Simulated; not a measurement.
**Relaxing silicon (A15)**

Computed with an electronic-structure code, DFT, BLYP, plane waves (420 eV) with PAW, scalar-relativistic. (PAW data from PBE, frozen cores regenerated.)

k-point mesh 5×5×5, Fermi-Dirac smearing 0.1 eV, no spin polarisation. Cell and atoms relax.

Starting structure:

```yaml
crystal:
  lattice:
    - [4.9341184017, 0.0, 0.0]
    - [0.0, 4.9341184017, 0.0]
    - [0.0, 0.0, 4.9341184017]
  atoms:
    - { symbol: Si, position: [0.0, 0.0, 0.0] }
    - { symbol: Si, position: [0.5, 0.5, 0.5] }
    - { symbol: Si, position: [0.25, 0.0, 0.5] }
    - { symbol: Si, position: [0.75, 0.0, 0.5] }
    - { symbol: Si, position: [0.5, 0.25, 0.0] }
    - { symbol: Si, position: [0.5, 0.75, 0.0] }
    - { symbol: Si, position: [0.0, 0.5, 0.25] }
    - { symbol: Si, position: [0.0, 0.5, 0.75] }
hamiltonian:
  xc: blyp
  pseudopotentials:
    kind: paw
    paw:
      Si: "pseudopotentials/Si.paw"
basis:
  ecutwfc: 420
  fft_grid_basis: typed
kpoints:
  mp_grid: { grid: [5, 5, 5], shift: [0, 0, 0] }
magnetization:
  spin_polarized: false
scf:
  occupations: { method: fermi_dirac, width: 0.1 }
relax:
  max_steps: 60
  f_tol: 0.01
  cell: {}
output:
  write_density: true
  write_potential: true
  elf: true
  volumetric_format: npy
```

Q: What cell does the relaxation end in?

A: Pm-3n with a = 5.130 Å; 16.88 Å³ per atom against 15.02 at the start (12.4 %).

Q: How much energy does the relaxation gain?

A: 41.1 meV per atom.

Path of the relaxation (the plane waves are chosen anew near the end, which can shift the energy a little):

```csv
step,E − E(final) (meV/atom),V (Å³/atom),P (GPa),max force (eV/Å)
0,41.13,15.015,7.89,0.000
1,4.99,16.207,2.26,0.000
2,0.81,16.740,0.38,0.000
3,0.69,16.860,0.00,0.000
4,0.00,16.860,0.06,0.000
5,0.00,16.878,0.00,0.000
6,0.00,16.878,0.00,0.000
```

Time and hardware: the BLYP relaxation behind this (8 atoms in its input) took 4.5 s of wall time on 4 threads of Arm Neoverse V1, with a peak memory of 0.42 GiB. Command: `dft run input.yaml --threads 4 --pin off --max-ram 8192MiB --backend cpu --events-out ev --progress --plain --runs-dir out`. The host was shared, so the time is rough. The program was a development build.
